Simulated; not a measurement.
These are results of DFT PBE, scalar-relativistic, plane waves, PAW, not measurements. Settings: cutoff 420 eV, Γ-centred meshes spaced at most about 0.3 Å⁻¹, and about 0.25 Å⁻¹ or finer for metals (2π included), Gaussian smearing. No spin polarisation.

All energies are static (0 K, no zero-point motion).

Two relaxed structures of InP₂N₃:

A.

```yaml
crystal:
  lattice:
    - [3.34858, -1.57986, 0.00000]
    - [3.34858, 1.57986, 0.00000]
    - [-1.98748, 0.00000, 7.53939]
  atoms:
    - { symbol: In, position: [0.50000, 0.50000, 0.50000] }
    - { symbol: P, position: [0.95592, 0.95592, 0.15179] }
    - { symbol: P, position: [0.04408, 0.04408, 0.84821] }
    - { symbol: N, position: [0.50000, 0.50000, 0.00000] }
    - { symbol: N, position: [0.87405, 0.87405, 0.65686] }
    - { symbol: N, position: [0.12595, 0.12595, 0.34314] }
```

B.

```yaml
crystal:
  lattice:
    - [2.99594, 0.00000, 0.00000]
    - [0.00000, 2.99594, 0.00000]
    - [0.00000, 0.00000, 11.29571]
  atoms:
    - { symbol: In, position: [0.50000, 0.50000, 0.16996] }
    - { symbol: P, position: [0.00000, 0.00000, 0.91419] }
    - { symbol: P, position: [0.50000, 0.50000, 0.72463] }
    - { symbol: N, position: [0.00000, 0.00000, 0.75575] }
    - { symbol: N, position: [0.00000, 0.00000, 0.05436] }
    - { symbol: N, position: [0.50000, 0.50000, 0.88110] }
```

Question: Which is lower in energy, and by how much?

Answer: A is lower, by 24 meV/atom. A has space group C2/m (No. 12), 13.3 Å³/atom and no gap on its mesh; B has space group P4mm (No. 99), 16.9 Å³/atom and no gap. Counting N atoms around In and P (those within 1.25 times the shortest such distance or 1.15 times the sum of covalent radii; a plus sign parts nearer from farther groups; a slash parts the counts of unlike sites), A has In 6, P 1+2 and B has In 4, P 1+1/1+4. Even the lower one lies +0.59 eV/atom against the reference forms of the elements (uncorrected), so neither is stable at this level. Both come from invented guesses.

The k mesh leaves some 4 meV/atom of noise in the energy of each metallic cell. No dispersion correction is applied, so the spacing and binding between layers, chains or molecules are poorly described (P4mm), and this can change margins and order among such cells. Cells relaxed within their symmetry can be saddle points.
